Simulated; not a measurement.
## ThCr2Si2-type LuNi₂Si₂

Method: PBE, scalar-relativistic; collinear spin; PAW, 420 eV, 10×10×10 k-mesh, Gaussian smearing of 0.05 eV. The datasets are the program's generated set soft_2.

```xyz
5
Lattice="-1.9586 1.9586 4.7542 1.9586 -1.9586 4.7542 1.9586 1.9586 -4.7542" Properties=species:S:1:pos:R:3 pbc="T T T"
Lu    0.0000    0.0000    0.0000
Ni    0.0000    1.9586    2.3771
Ni    1.9586    0.0000    2.3771
Si    0.0000    0.0000    3.5665
Si    0.0000    0.0000    5.9419
```

The start was a prototype's sites filled with these elements; the Crystallography Open Database holds the compound in this structure.

Magnetic state: non-magnetic, site spin moments none.

The run above is the reference. The same cell was run again with other input settings; several of them aren't fit for production, so the rows show the settings' effect and aren't properties of the material.

| keys changed | outcome | ΔE (meV/atom) | P (GPa) | gap on the mesh (eV) | cell moment (μB) | largest force component (eV/Å) | SCF iterations | rough core-seconds | new warnings |
| --- | --- | --- | --- | --- | --- | --- | --- | --- | --- |
| none (reference) | converged | 0.0 | 0.0 | metal | 0.00 | 0.003 | – | – | – |
| kpoints.mp_grid.shift: [0.5, 0.5, 0.5] | converged | -0.6 | 0.0 | metal | 0.00 | 0.002 | 15 | 100 | – |
| scf.initial_density.chi_scale: 0.0 | converged | 0.0 | 0.0 | metal | 0.00 | 0.003 | 15 | 100 | – |
| scf.convergence.dr2_threshold: 1e-11 | converged | 0.0 | 0.0 | metal | 0.00 | 0.003 | 19 | 120 | – |

These changes also left energy (to 0.1 meV/atom), pressure, gap, moment and forces as in the reference: accuracy: "medium" | scf.mixing.preconditioner: "local_kerker".

ΔE is the energy with the smearing extrapolated to zero. It is left out where the change alters the Hamiltonian or the spin treatment. The varied runs start from atomic densities (corrected by the program's trained start where that serves), with the default search for lower states unless a row changes it.

Q: What happens with these changes: scf.initial_density.chi_scale: 0.1; hamiltonian.hubbard: {"sites": [{"species": "Ni", "l": "d", "u_eff": 1.0}], "double_counting": "amf"}?

A: outcome converged, P (GPa) 0.0, gap on the mesh (eV) metal, cell moment (μB) 0.00, largest force component (eV/Å) 0.005, SCF iterations 19, rough core-seconds 140, new warnings filled band counts differ across k points.

Q: What happens with these changes: hamiltonian.xc: "pbe" → "lda"; basis.xc_grid: 3?

A: outcome converged, P (GPa) -9.5, gap on the mesh (eV) metal, cell moment (μB) 0.00, largest force component (eV/Å) 0.334, SCF iterations 15, rough core-seconds 100.

Changing scf.initial_density.chi_scale only steers the path to self-consistency, so the energy stays within 0.5 meV/atom.

Changing scf.mixing.preconditioner only steers the path to self-consistency, so the energy stays within 0.5 meV/atom.

2 further runs (cut off, refused for memory, with changed atoms or starts, or in doubt) are left out.

Of the reference: No spin–orbit coupling, a notable omission for heavy elements.

Hardware for the timed runs behind this: 4 threads of Arm Neoverse V1. The hosts were shared, and the program was a development build.
